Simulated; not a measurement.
**GeAu2: convergence with k mesh**

Input of the first run (k mesh 3 × 3 × 2); the others differ in this setting and in those tied to it:

The input input.yaml:

```yaml
crystal:
  lattice:
    - [3.17342528, 0.0, 0.0]
    - [-1.58671264, 2.74826691, 0.0]
    - [0.0, 0.0, 5.80202014]
  atoms:
    - { symbol: Ge, position: [0.01314, 0.015772, -0.00514] }
    - { symbol: Au, position: [0.325696, 0.665237, 0.246288] }
    - { symbol: Au, position: [0.680682, 0.334436, 0.761536] }
hamiltonian:
  xc: pbesol
  pseudopotentials: { kind: paw, source: jth, xc_functional: pbe }
kpoints:
  mp_grid: { grid: [3, 3, 2] }
scf:
  occupations: { method: fermi_dirac, width: 0.05 }
output:
  forces: true
  stress: true
  eigenvalues: true
```

Potentials or basis: JTH PAW.

Command:

```console
$ dft run input.yaml --threads 2 --pin off --max-ram 5632MiB --backend cpu --events-out ev --progress --plain --runs-dir out
```

The cell isn't the ideal one: atoms moved at random, drawn with an rms of 0.05 Å.

The cell was built by a generator and needn't be a form met in nature.

Hardware: 2 threads of Intel(R) Xeon(R) Platinum 8488C (Sapphire Rapids), on a shared host.

| k mesh | energy less the tightest run, at zero smearing (meV/atom) | pressure (GPa) | largest force (eV/Å) | SCF cycles | CPU time (s) | peak memory (GiB) |
| --- | --- | --- | --- | --- | --- | --- |
| 3 × 3 × 2 | 10.11 | 47.13 | 7.497 | 9 | 3.7 | 0.38 |
| 4 × 4 × 2 | 7.89 | 46.10 | 6.933 | 12 | 8.5 | 0.41 |
| 5 × 5 × 2 | 29.63 | 45.20 | 6.911 | 10 | 8.9 | 0.44 |
| 6 × 6 × 3 | 5.00 | 46.34 | 7.301 | 11 | 21 | 0.52 |
| 7 × 7 × 4 | -8.97 | 46.40 | 6.967 | 10 | 34 | 0.65 |
| 9 × 9 × 4 | 1.17 | 46.06 | 7.094 | 11 | 62 | 0.83 |
| 11 × 11 × 5 | -1.84 | 46.51 | 7.082 | 11 | 110 | 1.2 |
| 13 × 13 × 7 | 1.90 | 46.25 | 7.094 | 11 | 200 | 2.1 |
| 16 × 16 × 8 | 0.00 | 46.32 | 7.099 | 11 | 370 | 3.3 |

Against the tightest run, the pressure stays within 0.1 GPa from 13 × 13 × 7 on; the largest force stays within 0.005 eV/Å from 13 × 13 × 7 on. Not settled before the last step: the energy (to 1 meV/atom). Meshes of other sizes hit other points, so gaps and Fermi surfaces needn't settle smoothly. The tightest run that finished is the yardstick and may itself not be fully converged.

Spin-orbit coupling is left out, which matters for the levels of Au.
